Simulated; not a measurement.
## All-electron card of VN

```
V N
1.0
     0.00000    2.22145    2.22145
     2.22145    0.00000    2.22145
     2.22145    2.22145    0.00000
V N
1 1
Direct
  0.00000 0.00000 0.00000
  0.25000 0.25000 0.25000
```

Atom numbers follow the list: V1, N2.

The structure comes from a relaxation in the same program, started in the zincblende type, and has space group F-43m. Whether it is a known phase or the ground state wasn't checked.

The magnetic state is the one reached from the start moments; no search over orders was made, so it needn't be the ground state.

Methods: DFT, PBE, all-electron LAPW, scalar-relativistic; DFT, PBE, PAW with the program's default frozen-core files, scalar-relativistic; DFT, PBE, all-electron PAW with datasets made for the crystal, scalar-relativistic.

For LAPW: a Γ-centred 13×13×13 k mesh, Fermi–Dirac smearing of 0.03 eV, basis error target 1 meV/atom, spin-polarised from start moments V1 1.5 μB. PAW takes a cutoff of 420 eV at this cell. The crystal-made all-electron datasets (AE datasets) take a cutoff of 460 eV at this cell. The runs share mesh, smearing and spin set-up. Values come from LAPW unless marked.

- Band gap: none: bands cross the Fermi level, a metal
- Moment of the cell: 0.77 μB
- Moments in the spheres: V1 0.70, N2 -0.05 μB
- Density of states at the Fermi level (0.2 eV bin): 2.47 states/eV per cell
- Löwdin charges (with 0.09 e of the cell spilling out of the atomic basis, so their sizes and signs hang on that basis): V1 0.87, N2 -0.78 e
- Bader charges (from the PAW run): V1 +1.55, N2 -1.55 e
- Contact hyperfine fields (crystal-made datasets): V1 -6.1, N2 -2.0 T, core polarisation included, positive along the moment of the spin-up electrons
- Volume per atom: 10.96 Å³
- Pressure at this cell: -0.01 GPa

Timing: 3 timed runs behind this (inputs of 2 atoms) took 31 to 83 s of wall time each, on one thread of Arm Neoverse V1. Launch command: `dft run input.yaml --threads 1 --pin off --max-ram 3072MiB --backend cpu --events-out ev --progress --plain --runs-dir out`. The hosts were shared, and the program was a development build.
